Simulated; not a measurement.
Method: DFT PBE, scalar-relativistic, plane waves, PAW. Settings: cutoff 420 eV, Γ-centred meshes spaced at most about 0.3 Å⁻¹, and about 0.25 Å⁻¹ or finer for metals (2π included), Gaussian smearing. No spin polarisation.

These are static total energies at zero pressure.

Two forms of ScGa5 were relaxed alike.

A.

```
CELL_PARAMETERS angstrom
2.05799 -6.05398 0.00000
2.05799 6.05398 0.00000
0.00000 0.00000 4.33051
ATOMIC_POSITIONS crystal
Sc 0.00000 0.00000 0.00000
Ga 0.50000 0.50000 0.50000
Ga 0.32801 0.67199 0.00000
Ga 0.82957 0.17043 0.50000
Ga 0.67199 0.32801 0.00000
Ga 0.17043 0.82957 0.50000
```

B.

```
CELL_PARAMETERS angstrom
5.17744 0.00000 0.00000
-2.58872 4.48380 0.00000
0.00000 0.00000 9.59050
ATOMIC_POSITIONS crystal
Sc 0.33333 0.66667 0.25000
Sc 0.66667 0.33333 0.75000
Ga 0.00000 0.00000 0.25000
Ga 0.66590 0.00000 0.50000
Ga 0.00000 0.66590 0.50000
Ga 0.66590 0.66590 0.00000
Ga 0.00000 0.00000 0.75000
Ga 0.33410 0.33410 0.50000
Ga 0.00000 0.33410 0.00000
Ga 0.33410 0.00000 0.00000
Ga 0.33333 0.66667 0.75000
Ga 0.66667 0.33333 0.25000
```

Task: Which would you expect to be lower, and how large is the difference?

Result: A is lower, by 39 meV/atom. A has Sc and Ga ordered on fcc sites, space group Cmmm (No. 65), 18.0 Å³/atom and no gap on its mesh; B has Sc and Ga ordered on dhcp sites, space group P6_322 (No. 182), 18.6 Å³/atom and no gap. The denser one is the lower, and pressure would at first widen the difference. In A, Sc is surrounded by 12 Ga at 2.93–2.99 Å; Ga on a site of symmetry mmm has 8 Ga at 2.91–3.00 Å and 4 Sc at 2.99 Å; around Ga on a site of symmetry m2m lie 10 Ga at 2.79–3.00 Å and 2 Sc at 2.93 Å; 1 more site not described. In B, Sc has 12 Ga at 2.95–2.99 Å; around Ga on a site of symmetry 32 lie 9 Ga at 2.96–2.99 Å and 3 Sc at 2.99 Å; Ga on a site of symmetry 2 has 10 Ga at 2.95–3.00 Å and 2 Sc at 2.95 Å; 1 more site not described. Both come from invented guesses. The lowest form computed isn't among them: it has space group P4/mmm (No. 123), 18.7 Å³/atom and lies 28 meV/atom below the best shown.

Cells relaxed within their symmetry can be saddle points. Some candidate types were left out of the draw beforehand, so a known form may be missing.
